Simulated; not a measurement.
Level: a composed functional ({exchange: {b88: 0.61, slater: 0.39}, correlation: pbe}), no spin polarisation; 420 eV; 4×4×3 Γ-centred mesh; tetrahedron occupations; fixed geometry.

Computed maps in the lattice plane spanned by a (left to right, 4.82 Å, 15 points from zero) and b (bottom to top, 4.73 Å, 14 points from zero), 87° apart, at height 0.754 along c. The fields are smooth PAW ones with compensation charges, not the true ones near nuclei.

Valence density. Digits on a logarithmic scale: 0 up to 0.03 e/Å³, each further digit a factor of 1.6, 9 from 1.3 e/Å³ up:
```
432221122467876
421223322468975
322468752357875
212699984235543
112799995223332
112599994212221
222358752223322
333333322344444
555443223456776
767754223579998
878964334689999
877864334699999
766543223579999
644332223468997
```

**Question.** The cell is NaSnH$_{4}$. Which atoms lie within 0.2 Å of this plane, and where (fractions of a and b)?

**Answer.** H at (0.18, 0.21), H at (0.79, 0.84), Na at (0.35, 0.64), Sn at (0.83, 0.16). The whole cell:
```
H Na Sn
1.0
     3.50289    3.31466   -0.04760
     3.43881   -3.24496    0.12457
    -0.07721    0.18785   -7.22599
H Na Sn
8 2 2
Direct
  0.18058 0.20554 0.75395
  0.82051 0.83188 0.25187
  0.20191 0.15472 0.24425
  0.78741 0.83701 0.75243
  0.68328 0.31566 0.57425
  0.31999 0.69042 0.07911
  0.28603 0.70081 0.42908
  0.68851 0.30993 0.93039
  0.35196 0.64437 0.75306
  0.64551 0.33733 0.24726
  0.82592 0.15931 0.74504
  0.16224 0.83684 0.24688
```

Origin: a cell with some sites substituted, so it need not be a known compound. Caveats: empty levels are not fully converged; the k mesh is coarse if the cell is a metal; atoms or cell far from equilibrium.

Time and hardware: the run behind this (12 atoms in its input) took 2.7 min of wall time on one thread (processor not recorded). The program was a development build.
